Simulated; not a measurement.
What settings do to one calculation: Sn started on a B site next to Sn started on a B site in zincblende BN, 54 atoms, charge +1

unnamed code (PAW, plane waves), atoms fixed. The base input:

```yaml
crystal:
  lattice:
    - [0.000000, 5.408693, 5.408693]
    - [5.408693, 0.000000, 5.408693]
    - [5.408693, 5.408693, 0.000000]
  atoms:
    - { symbol: B, position: [0.010129, 0.003973, 0.003675] }
    - { symbol: B, position: [0.662363, 0.016946, 0.993532] }
    - { symbol: B, position: [0.977856, 0.684459, 0.999959] }
    - { symbol: B, position: [0.018461, 0.010956, 0.641648] }
    - { symbol: B, position: [0.680323, 0.640968, 0.001092] }
    - { symbol: B, position: [0.658964, 0.984624, 0.685301] }
    - { symbol: B, position: [0.983401, 0.663832, 0.694298] }
    - { symbol: B, position: [0.672526, 0.652427, 0.681847] }
    - { symbol: B, position: [0.000664, 0.991768, 0.346580] }
    - { symbol: B, position: [0.340280, 0.295784, 0.014572] }
    - { symbol: B, position: [0.655905, 0.007255, 0.319356] }
    - { symbol: B, position: [0.970888, 0.662404, 0.358103] }
    - { symbol: B, position: [0.678029, 0.654079, 0.312442] }
    - { symbol: B, position: [0.015695, 0.337958, 0.006254] }
    - { symbol: B, position: [0.313781, 0.976705, 0.356939] }
    - { symbol: B, position: [0.657989, 0.342303, 0.003377] }
    - { symbol: B, position: [0.006314, 0.340857, 0.685745] }
    - { symbol: B, position: [0.326620, 0.693272, 0.309853] }
    - { symbol: B, position: [0.653080, 0.327495, 0.671076] }
    - { symbol: B, position: [0.317441, 0.985904, 0.015344] }
    - { symbol: B, position: [0.018396, 0.322617, 0.362717] }
    - { symbol: B, position: [0.309360, 0.668515, 0.016922] }
    - { symbol: B, position: [0.329137, 0.000651, 0.673122] }
    - { symbol: B, position: [0.660602, 0.330573, 0.331605] }
    - { symbol: B, position: [0.329011, 0.656994, 0.672038] }
    - { symbol: Sn, position: [0.344904, 0.317750, 0.341698], spin: 0.111 }
    - { symbol: Sn, position: [0.358907, 0.322785, 0.647358], spin: 0.111 }
    - { symbol: N, position: [0.091709, 0.056785, 0.122521] }
    - { symbol: N, position: [0.739743, 0.077654, 0.056398] }
    - { symbol: N, position: [0.088677, 0.714857, 0.086910] }
    - { symbol: N, position: [0.089372, 0.097639, 0.730450] }
    - { symbol: N, position: [0.423469, 0.408409, 0.418577], spin: 0.111 }
    - { symbol: N, position: [0.717987, 0.731846, 0.119881] }
    - { symbol: N, position: [0.766055, 0.090262, 0.745116] }
    - { symbol: N, position: [0.073750, 0.755262, 0.738347] }
    - { symbol: N, position: [0.741586, 0.753962, 0.754735] }
    - { symbol: N, position: [0.098494, 0.077273, 0.396763] }
    - { symbol: N, position: [0.406346, 0.406907, 0.072657], spin: 0.111 }
    - { symbol: N, position: [0.747653, 0.081770, 0.428075] }
    - { symbol: N, position: [0.077717, 0.739661, 0.403138] }
    - { symbol: N, position: [0.434147, 0.413411, 0.753894], spin: 0.111 }
    - { symbol: N, position: [0.767556, 0.754108, 0.414034] }
    - { symbol: N, position: [0.097205, 0.431614, 0.070820] }
    - { symbol: N, position: [0.401328, 0.102215, 0.409201], spin: 0.111 }
    - { symbol: N, position: [0.745205, 0.404853, 0.084027] }
    - { symbol: N, position: [0.080358, 0.429574, 0.736301], spin: 0.111 }
    - { symbol: N, position: [0.396232, 0.767689, 0.424044] }
    - { symbol: N, position: [0.756518, 0.422187, 0.747305] }
    - { symbol: N, position: [0.403901, 0.083530, 0.094728] }
    - { symbol: N, position: [0.074475, 0.411185, 0.412820], spin: 0.111 }
    - { symbol: N, position: [0.412574, 0.758655, 0.050541] }
    - { symbol: N, position: [0.389361, 0.083790, 0.753582], spin: 0.111 }
    - { symbol: N, position: [0.752698, 0.419440, 0.409506] }
    - { symbol: N, position: [0.393864, 0.778272, 0.746437] }
  symmetry: { detect: false }
kpoints:
  mp_grid: { grid: [1, 1, 1], shift: [0.25, 0.25, 0.25] }
hamiltonian:
  xc: pbesol
total_charge: 1
magnetization:
  spin_polarized: true
scf:
  occupations: { method: fermi_dirac, width: 0.01 }
output:
  forces: true
  eigenvalues: true
  populations: true
  charged_corrections: { epsilon: 7.1 }
  eigenstates: { kpoints: [[0.25, 0.25, 0.25]], e_range: [-6.0, 6.0], localisation: true }
```

Command:

```sh
dft run in.yaml --threads 7 --pin off --max-ram 13300MiB --runs-dir r --events-out ev --progress --plain
```

It converged in 15 iterations and 13 s of wall time on 7 threads of a Neoverse-V2 processor, on a host shared with other runs; peak host memory 1.2 GiB; largest force component 47.77 eV/Å. The cutoff was the default, 420 eV. The base isn't a converged reference: it has few k points, and its atoms are unrelaxed, some of them close together, so close that their PAW spheres overlap, which can drive the changes below. Each run below changes the keys shown and caps the iterations.

```csv
run,changed,ending,iterations,free energy less the base (meV per atom),rms change of forces (eV/Å),change of pressure (GPa),"wall time (s, shared host)"
2,"xc_grid 1 (2 is the default), max_iter 70",converged,15,0.0,0.001,–,5.9 CPU
3,"ecutrho_ratio 8, occupations methfessel_paxton, max_iter 90",converged,15,0.0,0.000,–,7.1 CPU
4,"ecutwfc 400 eV, max_iter 90",converged,14,4.8,0.013,–,5.3 CPU
5,max_iter 2,not converged,–,–,–,–,–
6,"ecutwfc 300 eV, max_iter 60",converged,15,163.7,0.206,–,4.2 CPU
7,"ecutwfc 650 eV, max_iter 50, total_charge 0",converged,14,other zero,0.449,–,10 CPU
8,"dr2_threshold 1e-12, max_iter 9",not converged,–,–,–,–,–
9,"xc_grid 2 (2 is the default), max_iter 50, k points a 2×2×1 mesh centred on Γ, total_charge 2",converged,13,other zero,0.633,–,9.5 CPU
10,"width 0.5 eV, max_iter 50",converged,13,-19.6,0.247,–,6.1 CPU
```

«Other zero»: another functional, charge or dispersion term moves the zero of energy, so the difference says nothing of accuracy.

Runs lost to time or memory, or doubtful for a known weakness of the program, are left out.

**Question.** Which changes leave the result alone, and which of the same physical model moves the forces most?

**Answer.** The forces move by under 0.002 eV/Å in runs 2, 3. Run 10 (width 0.5 eV, max_iter 50) moves them most among the runs with the same functional, charge and dispersion term, by 0.247 eV/Å.

**Question.** Why did some runs give no result?

**Answer.** - run 5: did not converge after 2 iterations: dr2 = 3.27e1 (threshold 1.00e-7), under the density mixer `msr1`, which `scf.mixing.algorithm: auto` chose by the deck's other keys (type `scf.mixing.algorithm: msr1` to keep it);
- run 8: did not converge after 9 iterations: magnetization_residual = 3.00e-5 (threshold 1.00e-12), under the density mixer `msr1`, which `scf.mixing.algorithm: auto` chose by the deck's other keys (type `scf.mixing.algorithm: msr1` to keep it);
